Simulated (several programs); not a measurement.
# MgBrI (Janus 1T monolayer) from semi-empirical methods to plane-wave DFT

A free-standing Janus 1T monolayer of MgBrI, relaxed with r2SCAN in the unnamed code, was computed with several methods. In-plane lattice: a = 4.038 Å, b = 4.038 Å, γ = 120.0°; thickness between the outer nuclei 3.15 Å. Mg is surrounded by 3 Br at 2.74 Å and 3 I at 2.90 Å; Br is surrounded by 3 Mg at 2.74 Å; I is surrounded by 3 Mg at 2.90 Å. All values are calculated for a non-magnetic cell, which may be hypothetical.

```xyz
3
Lattice="4.0377 0.0000 0.0000 -2.0189 3.4968 0.0000 0.0000 0.0000 30.1468" Properties=species:S:1:pos:R:3 pbc="T T F"
Mg    0.0000    0.0000    9.0965
Br    0.0000    2.3312   10.5269
I     2.0189    1.1656    7.3766
```
Periodic in the plane only; c spans the vacuum.

Gaps and times are for a single point on this cell. Times are rough, from shared hosts (Arm Neoverse N1; Arm Neoverse V1), and each method has its own mesh and cell size. PM6 (MOPAC), PM7 (MOPAC), GFN1-xTB (tblite), GFN2-xTB (tblite) treat a cluster of cells at its zone centre, which samples few k points: where these miss a band edge, the gap comes out too large for that reason alone. Gaps from k meshes are read at a limited set of points (mesh, symmetry points, PBE's band edges), so each method's own least gap may be somewhat smaller. xTB and the PM methods were fitted mostly to molecules, and can miss a solid's gap by electronvolts. Minimal bases can be far off for gaps. Times of the plane-wave rungs are withheld (a dash), since they come from other jobs, hosts and meshes; the meshes of hybrids and Hartree-Fock don't converge their gaps to the digits shown. GLLB-SC's gap includes the derivative discontinuity. d marks a direct gap, i an indirect one (no mark: not told apart).

```
                          method              kind  gap (eV)  atoms computed  processor time
                     PM7 (MOPAC)    semi-empirical      8.93         cluster               –
                     PM6 (MOPAC)    semi-empirical      5.84         cluster               –
               GFN1-xTB (tblite)     tight binding      2.75         cluster               –
               GFN2-xTB (tblite)     tight binding      4.78         cluster               –
light PBE (260 eV, its own mesh)  light plane-wave    3.60 d               3           4.8 s
          PBE/single zeta (GPAW)       small basis    3.78 d               3               –
                             PBE         semilocal    3.59 d               3               –
                             LDA         semilocal    3.35 d               3               –
                          r2SCAN         semilocal    4.35 d               3               –
                  GLLB-SC (GPAW)   model potential      6.35               3               –
                         PBE+SOC         semilocal    3.23 d               3               –
                    Hartree-Fock    exact exchange    9.71 d               3               –
                            PBE0            hybrid    5.29 d               3               –
                         r2SCANh            hybrid    4.91 d               3               –
                           HSE06            hybrid    4.60 d               3               –
```

Against HSE06 (4.60 eV) the nearest gap at the points sampled is that of GFN2-xTB (tblite) (+0.18 eV) and the farthest that of Hartree-Fock (+5.12 eV). HSE06 is only a yardstick of convenience: for gaps this wide it usually falls short of measured ones, so a larger value can be the better one.

Only the rows marked +SOC include spin-orbit coupling.
